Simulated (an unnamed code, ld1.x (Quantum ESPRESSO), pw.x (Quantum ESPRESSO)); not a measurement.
# Equation-of-state test of one TM potential (Rh)

- Element: Rh (Z = 45)
- Generator: ld1.x (Quantum ESPRESSO) 7.5
- Type: norm-conserving Troullier–Martins (Kleinman–Bylander form)
- Functional: LDA (PW92)
- Relativity: scalar-relativistic
- Frozen core: [Kr]
- Valence charge: 9
- Reference configuration: 4d8 5s0.5 5p0 (charge +0.5)
- Partial waves: 5p (bound, empty): rc 2.56 bohr; 4d (bound): rc 1.82 bohr; 5s (bound): rc 2.56 bohr
- Local potential: the s channel
- Core correction: none

Atomic tests: cutoffs needed: 50 Ry and 70 Ry (the cutoffs (Ry, on a coarse ladder) from which the occupation-weighted sum of valence levels, in a spherical-Bessel basis at the reference potential, stays within 10 and 1 mRy of its value at 400 Ry); ghost test: no extra level below or beside the all-electron valence levels (p, d, s, f tested) (spherical-Bessel basis up to 400 Ry, 20 bohr box); largest excitation error: -475 meV (all-electron minus pseudo) for 4d6 5s0 5p0, out of 7 test configurations.

Crystal test: diamond Rh in pw.x 7.5, no spin, 9³ k-points, Fermi–Dirac smearing 0.01 Ry, cutoffs 85/340 Ry. The lattice is a test structure that the element need not adopt, and mesh and smearing are coarse.

pw.x input:

```
&control
  calculation='scf', prefix='x', pseudo_dir='./', outdir='./tmp', tstress=.true., disk_io='low'
/
&system
  ibrav=0, nat=2, ntyp=1, ecutwfc=85, ecutrho=340, nbnd=17,
  occupations='smearing', smearing='fd', degauss=0.01
/
&electrons
  conv_thr=1e-09, mixing_beta=0.4, electron_maxstep=70
/
ATOMIC_SPECIES
Rh 1.0 Rh.UPF
CELL_PARAMETERS angstrom
  0.00000000 2.69830712 2.69830712
  2.69830712 0.00000000 2.69830712
  2.69830712 2.69830712 0.00000000
ATOMIC_POSITIONS crystal
Rh 0.0000 0.0000 0.0000
Rh 0.2500 0.2500 0.2500
K_POINTS automatic
9 9 9 0 0 0
```

```bash
pw.x < Rh.scf.in > Rh.scf.out
```

Problem. How does the run end?

Solution. It converges; the pressure is 7.27 GPa against -0.14 GPa from all-electron LAPW. The largest radius (2.56 bohr) exceeds half the bond length (2.21 bohr), so the spheres overlap, which is one possible source of error among others. This is a poor potential for the solid. The log shows:

```
     scf convergence threshold =      1.0E-09
     Exchange-correlation= PW
     number of k points=    35  Fermi-Dirac smearing, width (Ry)=  0.0100
     iteration #  1     ecut=    85.00 Ry     beta= 0.40
     total energy              =     -88.64005578 Ry
     estimated scf accuracy    <       1.32304626 Ry
     iteration #  2     ecut=    85.00 Ry     beta= 0.40
     total energy              =     -88.90358698 Ry
     estimated scf accuracy    <       0.00964010 Ry
     iteration #  3     ecut=    85.00 Ry     beta= 0.40
     total energy              =     -88.90540956 Ry
     estimated scf accuracy    <       0.00202083 Ry
     iteration #  4     ecut=    85.00 Ry     beta= 0.40
     total energy              =     -88.90551702 Ry
     estimated scf accuracy    <       0.00004622 Ry
     iteration #  5     ecut=    85.00 Ry     beta= 0.40
     total energy              =     -88.90552217 Ry
     estimated scf accuracy    <       0.00000609 Ry
     iteration #  6     ecut=    85.00 Ry     beta= 0.40
     total energy              =     -88.90552281 Ry
     estimated scf accuracy    <       0.00000019 Ry
     iteration #  7     ecut=    85.00 Ry     beta= 0.40
     total energy              =     -88.90552285 Ry
     estimated scf accuracy    <       0.00000003 Ry
     iteration #  8     ecut=    85.00 Ry     beta= 0.40
     total energy              =     -88.90552285 Ry
     estimated scf accuracy    <          2.9E-09 Ry
     iteration #  9     ecut=    85.00 Ry     beta= 0.40
     the Fermi energy is    10.0086 ev
!    total energy              =     -88.90552285 Ry
     estimated scf accuracy    <          9.8E-11 Ry
     smearing contrib. (-TS)   =      -0.01227115 Ry
     The total energy is F=E-TS. E is the sum of the following terms:
     one-electron contribution =      -4.29812791 Ry
     hartree contribution      =      17.18809625 Ry
     xc contribution           =     -16.21244486 Ry
     ewald contribution        =     -85.57077518 Ry
     convergence has been achieved in   9 iterations
          total   stress  (Ry/bohr**3)                   (kbar)     P=       72.70
```

Cost: one of the runs behind this took 1.5 s of wall time on one thread of Arm Neoverse V2. The machine was shared with other jobs, which can slow a run.
